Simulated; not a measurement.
**LiY₃: competing structures**

Method: DFT PBE, scalar-relativistic, plane waves, PAW. Settings: cutoff 420 eV, Γ-centred meshes spaced at most about 0.3 Å⁻¹, and about 0.25 Å⁻¹ or finer for metals (2π included), Gaussian smearing. No spin polarisation.

The zero of energy is the elements' standard structures at the same level; no fitted shifts are applied.

All energies are static (0 K, no zero-point motion). Only the structures computed here compete, so a lower one can exist. The k mesh leaves some 4 meV/atom of noise in the energy of each metallic cell.

Invented guesses and database cells were relaxed alike, and ends that match in structure were merged. ΔE counts from the first row. Coordination counts all near atoms (those within 1.25 times the shortest distance at each site; a plus sign parts nearer from farther groups; a slash parts the counts of unlike sites). The ends were matched against large subsets of the Crystallography Open Database and the Materials Project, so a missing match doesn't prove that a structure is unreported.

| # | reached from | type and space group | atoms | Å³/atom | coordination | ΔE (meV/atom) | gap on mesh (eV) | in databases | checks |
| --- | --- | --- | --- | --- | --- | --- | --- | --- | --- |
| 1 | TlIn3 type (P4/mmm) | P4/mmm (No. 123) | 4 | 29.1 | Li 8+4, Y 4+9/12+2 | 0 | 0.00 | no match | no imaginary mode on a 2×2×1 q mesh |
| 2 | Ni3Sn (D0_19) type (P6_3/mmc) | Ni3Sn (D0_19), P6_3/mmc (No. 194) | 8 | 30.0 | Li 12, Y 12 | 120 | 0.00 | no match | - |
| 3 | a Materials Project cell | BiF3 (D0_3), Fm-3m (No. 225) | 4 | 29.7 | Li 8+6, Y 8+6 | 130 | 0.00 | Materials Project | - |
| 4 | a Materials Project cell | TiAl3 (D0_22), I4/mmm (No. 139) | 4 | 29.8 | Li 12, Y 12 | 134 | 0.00 | Materials Project | - |
| 5 | a Materials Project cell | Cu3Au (L1_2), Pm-3m (No. 221) | 4 | 29.8 | Li 12, Y 12 | 136 | 0.00 | Materials Project | - |
| 6 | A15 type (Pm-3n) | A15, Pm-3n (No. 223) | 8 | 30.2 | Li 12, Y 2+12 | 147 | 0.00 | no match | - |
| 7 | YI3 type (R-3) | R-3 (No. 148) | 8 | 32.5 | Li 9, Y 11 | 173 | 0.00 | no match | - |
| 8 | random cell | P6/mmm (No. 191) | 4 | 30.5 | Li 2+12, Y 6+4 | 318 | 0.00 | no match | - |
| 9 | LuF3 type (P-3m1) | P-3m1 (No. 164) | 4 | 32.2 | Li 2+6, Y 2/9 | 526 | 0.00 | no match | - |
| 10 | random cell | Im-3m (No. 229) | 4 | 30.5 | Li 6, Y 6 | 541 | 0.00 | no match | - |

The lowest: Space group P4/mmm (No. 123), tetragonal, a = 3.634 Å, c = 8.829 Å. Li has 8 Y at 3.22 Å and 4 Li at 3.63 Å; around Y on a site of symmetry 4mm lie 4 Li at 3.22 Å, 8 Y at 3.56–3.63 Å and 1 Y at 3.89 Å; around Y on a site of symmetry 4/mmm lie 12 Y at 3.56–3.63 Å. Its energy over the elements is +0.06 eV/atom. The separate elements lie lower, so it is unstable against them. It is an invented cell; the lowest one relaxed from a database has the BiF3 (D0_3) type, space group Fm-3m (No. 225) and lies 130 meV/atom higher.

```xyz
4
Lattice="3.6339 0.0000 0.0000 0.0000 3.6339 0.0000 0.0000 0.0000 8.8290" Properties=species:S:1:pos:R:3 pbc="T T T"
Li    0.0000    0.0000    0.0000
Y     1.8169    1.8169    6.8846
Y     0.0000    0.0000    4.4145
Y     1.8169    1.8169    1.9443
```

The second: Space group P6_3/mmc (No. 194), hexagonal, a = 7.040 Å, c = 5.588 Å. Li has 12 Y at 3.44–3.52 Å; around Y lie 4 Li at 3.44–3.52 Å and 8 Y at 3.47–3.55 Å. Counting all near atoms, the first has Li 8+4, Y 4+9/12+2 and the second has Li 12, Y 12. Cells relaxed within their symmetry can be saddle points.

```cif
data_structure
_symmetry_space_group_name_H-M 'P6_3/mmc'
_symmetry_Int_Tables_number 194
_cell_length_a 7.0401
_cell_length_b 7.0401
_cell_length_c 5.5877
_cell_angle_alpha 90.000
_cell_angle_beta 90.000
_cell_angle_gamma 120.000
_cell_volume 239.84
loop_
_atom_site_label
_atom_site_type_symbol
_atom_site_symmetry_multiplicity
_atom_site_Wyckoff_symbol
_atom_site_fract_x
_atom_site_fract_y
_atom_site_fract_z
_atom_site_occupancy
Li1 Li 2 c 0.33333 0.66667 0.25000 1
Y1 Y 6 h 0.83188 0.66375 0.25000 1
```

Some candidate types were left out of the draw beforehand, so a known form may be missing.
